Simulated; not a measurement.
An input:

```yaml
crystal:
  lattice:
    - [-1.3829786194, 1.3829786194, 1.3829786194]
    - [1.3829786194, -1.3829786194, 1.3829786194]
    - [1.3829786194, 1.3829786194, -1.3829786194]
  atoms:
    - { symbol: Fe, position: [0.0, 0.0, 0.0] }
hamiltonian:
  xc: r2scan
  pseudopotentials:
    kind: paw
    paw:
      Fe: "pseudopotentials/Fe.paw"
basis:
  ecutwfc: 500
  fft_grid_basis: typed
kpoints:
  mp_grid: { grid: [26, 26, 26], shift: [0, 0, 0] }
magnetization:
  spin_polarized: false
scf:
  occupations: { method: fermi_dirac, width: 0.1 }
output:
  stress: true
```

Terminal output

```
Engine: dft, x86_64-unknown-linux-gnu
Pseudopotentials: kind: paw
Pseudopotential: Fe, paw, valence charge 16, recommended cutoff 500 eV (meta_gga) 
Functional definition: r2SCAN
  parameter k0 = 0.174
  parameter k1 = 0.065
  parameter a1 = 4.9479
  exchange = r2scan_x(k0 = k0, k1 = k1, a1 = a1)
  correlation = r2scan_c
Crystal: 1 atoms, lattice volume = 10.581 Å³
Basis set: ecut = 500 eV, 249 PW (Γ), exchange–correlation on 72×72×72 points (64 copies of the dense FFT grid, shifted against one another)
Bands: 12, of which v1, the nominal top of the filled ones, is band 8 counted from 1 (7 counted from 0)
Symmetry: 48 space group operations
Space group: Im-3m (ITA 229), of the structure as read, at distance tolerance 2.2e-5 Å
k-points: 511 of 17576
Non-local potential: Fe, projectors of the file, l = 0: 3, l = 1: 2, l = 2: 3, l = 3: 1
PAW form: soft (Blöchl's): semilocal exchange-correlation on the pseudo side does not see the compensation charge
PAW frozen core: Fe, regenerated for the run's functional (the file was generated under x = pbe(κ = 0.804, μ = 0.2195149727645171), c = pbe(β = 0.06672455060314922))
PAW one-centre angular grid: Fe, 590 points (default); XC on 160 Gauss nodes
Initial density: superposition of atomic densities (neutral atoms: chi_scale 0, normalization atom), corrected by the library's trained network
Initial wavefunctions: pseudopotential atomic-orbital guess
Functional: x = r2scan, c = r2scan; τ floored in thin density (d = 2e-4 eV/Å³)
SCF iter   1: F=—  HF=-4484.819500 eV  |F-HF|=—  |Δ(HF+E_count)|=         —  Δρ=1.14e-2  dr2=4.79e-3  dr2_τ=3.82e-2  ethr=1.77e-3  ⟨swp⟩=5.0  Hψ=32387  notcnv=0
SCF iter   2: F=—  HF=-4484.869427 eV  |F-HF|=—  |Δ(HF+E_count)|=   4.99e-2  Δρ=1.61e-2  dr2=1.48e-2  dr2_τ=1.46e-4  ethr=3.00e-5  ⟨swp⟩=2.2  Hψ=16093  notcnv=0
SCF iter   3: F=—  HF=-4484.866660 eV  |F-HF|=—  |Δ(HF+E_count)|=   2.77e-3  Δρ=4.66e-3  dr2=3.01e-4  dr2_τ=5.84e-5  ethr=3.00e-5  ⟨swp⟩=2.6  Hψ=11680  notcnv=0
SCF iter   4: F=—  HF=-4484.867219 eV  |F-HF|=—  |Δ(HF+E_count)|=   5.59e-4  Δρ=2.41e-3  dr2=3.67e-4  dr2_τ=3.38e-6  ethr=1.88e-6  ⟨swp⟩=2.4  Hψ=9141  notcnv=0
SCF iter   5: F=—  HF=-4484.867152 eV  |F-HF|=—  |Δ(HF+E_count)|=   6.71e-5  Δρ=3.83e-4  dr2=8.42e-6  dr2_τ=8.47e-8  ethr=1.88e-6  ⟨swp⟩=2.4  Hψ=9392  notcnv=0
SCF iter   6: F=—  HF=-4484.867146 eV  |F-HF|=—  |Δ(HF+E_count)|=   5.96e-6  Δρ=1.23e-4  dr2=9.25e-7  dr2_τ=1.26e-8  ethr=5.26e-8  ⟨swp⟩=2.1  Hψ=8450  notcnv=0
SCF iter   7: F=-4484.867146 eV  HF=-4484.867146 eV  |F-HF|=2.55e-8  |Δ(HF+E_count)|=   1.60e-7  Δρ=2.32e-5  dr2=3.41e-8  dr2_τ=4.89e-10  ethr=6.25e-10  ⟨swp⟩=3.4  Hψ=25739  notcnv=0
SCF 1 converged in 7 iterations: F = -4484.867146 eV  dr2 = 3.41e-8
SCF converged after 7 iterations
Free energy (F): -4484.867146 eV
Harris-Foulkes:  -4484.867146 eV  (|F-HF|=2.55e-8)
Internal energy: -4484.770436 eV  (E = F + TS)
E sigma→0 (E₀):  -4484.818791 eV
Entropy (-TS):   -0.096710 eV (-96.710 meV/atom)
Fermi energy:    20.162802 eV
--- Per-component energies (eV) ---
  E_band       = -210.303839
  E_kinetic    = 353.530351
  E_local      = -1974.166220  (includes V_loc(G=0)·N_el)
  E_nonlocal   = 217.348709
  E_hartree    = 833.415452
  E_xc         = -114.212997
  E_vxc        = -169.653345  (∫ρ·V_xc dr)
  E_paw        = -1375.315679  (= ΣΔE_a)
  E_vpaw       = -316.424752  (= ΣTr[D̂ρ^β])
  E_aug_tail   = 0.000279  (compensation charges beyond the density's cutoff)
  E_vtau       = 12.241090  (kinetic-family band-sum trace: ∫τ·v_τ [+ j·A + Jᵃ·Aᵃ] dr)
  E_ewald      = -2425.080857
  E_core_change = -0.289475  (= ΣΔE_core)
  E_smearing   = -0.096710  (= −TS)
  E_closure    = 0.000000  (closes the sum)
  Σ components = -4484.867146   (vs F -4484.867146, Δ=0.00e0)
--- Stress (GPa, compression-positive) ---
      -10.533422      -0.000000      -0.000000
       -0.000000     -10.533422      -0.000000
        0.000000      -0.000000     -10.533422
  P = ⅓ Tr σ = -10.5334 GPa (-105.334 kbar)
```

The r2SCAN equation of state behind this took 9.2 s of wall time on one thread (processor not recorded). The program was a development build.
